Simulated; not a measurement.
# La3Tl (antiAuCu3): zero-pressure volume and bulk modulus with PBEsol

An exercise on one series of results from a longer session: the logs are not shown, and one member is left open.

Method: DFT PBEsol, scalar-relativistic, plane waves, PAW.

## The system as given

Symmetry: Pm-3m, No. 221, cubic system. The conventional cell has a = 5.060 Å, b = 5.060 Å, c = 5.060 Å, α = 90.00°, β = 90.00°, γ = 90.00°. Around La (site symmetry 4/mmm) lie 8 La at 3.58 Å and 4 Tl at 3.58 Å. Tl (site symmetry m-3m) is surrounded by 12 La at 3.58 Å.

Coordinates:

```
CELL_PARAMETERS angstrom
5.06000 0.00000 0.00000
0.00000 5.06000 0.00000
0.00000 0.00000 5.06000
ATOMIC_POSITIONS crystal
La 0.00000 0.50000 0.50000
La 0.50000 0.50000 0.00000
La 0.50000 0.00000 0.50000
Tl 0.00000 0.00000 0.00000
```

At PBE, an earlier run found 0.42 GPa for this cell of 32.389 Å³/atom (6×6×6 mesh), no gap.

The first run:

Contents of input.yaml:

```yaml
crystal:
  lattice:
    - [5.0600023955, 0.0, 0.0]
    - [0.0, 5.0600023955, 0.0]
    - [0.0, 0.0, 5.0600023955]
  atoms:
    - { symbol: La, position: [0.0, 0.5, 0.5] }
    - { symbol: La, position: [0.5, 0.5, 0.0] }
    - { symbol: La, position: [0.5, 0.0, 0.5] }
    - { symbol: Tl, position: [0.0, 0.0, 0.0] }
basis:
  ecutwfc: 420
  ecutrho_ratio: 4
kpoints:
  mp_grid: { grid: [6, 6, 6] }
hamiltonian:
  xc: pbesol
scf:
  occupations: { method: gaussian, width: 0.05 }
output:
  forces: true
  stress: true
  eigenvalues: true
```

The run is started by

```sh
$ dft run input.yaml --threads 4 --pin off --max-ram 6144MiB --backend cpu --events-out ev --progress --plain --runs-dir out
```

Steps of the session up to this table: At the given cell; Stepping to 31.899 Å³/atom; Stepping to 30.612 Å³/atom; Volume × 0.98 of the new zero; Volume × 1.02 of the new zero; Volume × 0.96 of the new zero; Volume × 1.04 of the new zero.

One table of the session follows, with a row left open; its other results are not shown here.

It belongs to the step «Energy and pressure against volume». 

```
volume (Å³/atom)  energy (meV/atom)  pressure (GPa)
          29.387               7.70            2.07
          30.000                  ?               ?
          30.612               0.00            0.02
          31.224               1.65           -0.85
          31.836               6.49           -1.64
```

Estimate the missing values for volume (Å³/atom) = 30.000.

Worked estimate for «energy (meV/atom)». A straight line through the neighbours (29.387, 7.70) and (30.612, 0.00) gives 7.70 + (0.00 − 7.70) × (30.000 − 29.387) / (30.612 − 29.387) = 3.85; a parabola fitted to 3 rows on both sides gives 2.01.

**Answer.** energy (meV/atom): 1.89; pressure (GPa): 0.99. In «energy (meV/atom)» the line misses by +1.96 and the parabola by +0.12.

Wall-clock times with 4 atoms in the input, where recorded: PBEsol single point (7 runs), 1.6 to 2.2 s each; PBE single point, 6.2 s. They ran on 4 threads of Intel Xeon Platinum 8259CL (Skylake/Cascade Lake). Each time covers all that its run computed. The hosts were shared, and the program was a development build.
